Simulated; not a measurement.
# Is this ZrGa₂ structure a true minimum?

Theory: DFT PBE, scalar-relativistic, plane waves, PAW. Settings: cutoff 420 eV, Γ-centred mesh 8×8×8 on the computed 6-atom cell, Gaussian smearing of 0.02 eV; no spin polarisation.

The cell below (6 atoms, Fd-3m (No. 227)) is relaxed within its symmetry. It is a trial structure, and others of ZrGa₂ can lie lower.

```
CELL_PARAMETERS angstrom
0.00000 3.73471 3.73471
3.73471 0.00000 3.73471
3.73471 3.73471 0.00000
ATOMIC_POSITIONS crystal
Zr 0.00000 0.00000 0.00000
Zr 0.25000 0.25000 0.25000
Ga 0.62500 0.62500 0.62500
Ga 0.12500 0.62500 0.62500
Ga 0.62500 0.62500 0.12500
Ga 0.62500 0.12500 0.62500
```

For the test it was strained at random by about 1.5 %, the atoms were moved at random (σ = 0.05 Å), and all was relaxed without symmetry on a coarse k mesh with 0.1 eV smearing.

(1) Is the structure stable against such a distortion?

Results:

(1) It returns to Fd-3m (No. 227), within 1 meV/atom of the start's energy. So it is a local minimum, stable against the distortions that fit this cell and this draw; softer or longer ones aren't excluded.

Cost: 3 runs of about 6.4 core-minutes in all, on Intel Xeon Platinum 8259CL (Skylake/Cascade Lake) (shared hosts).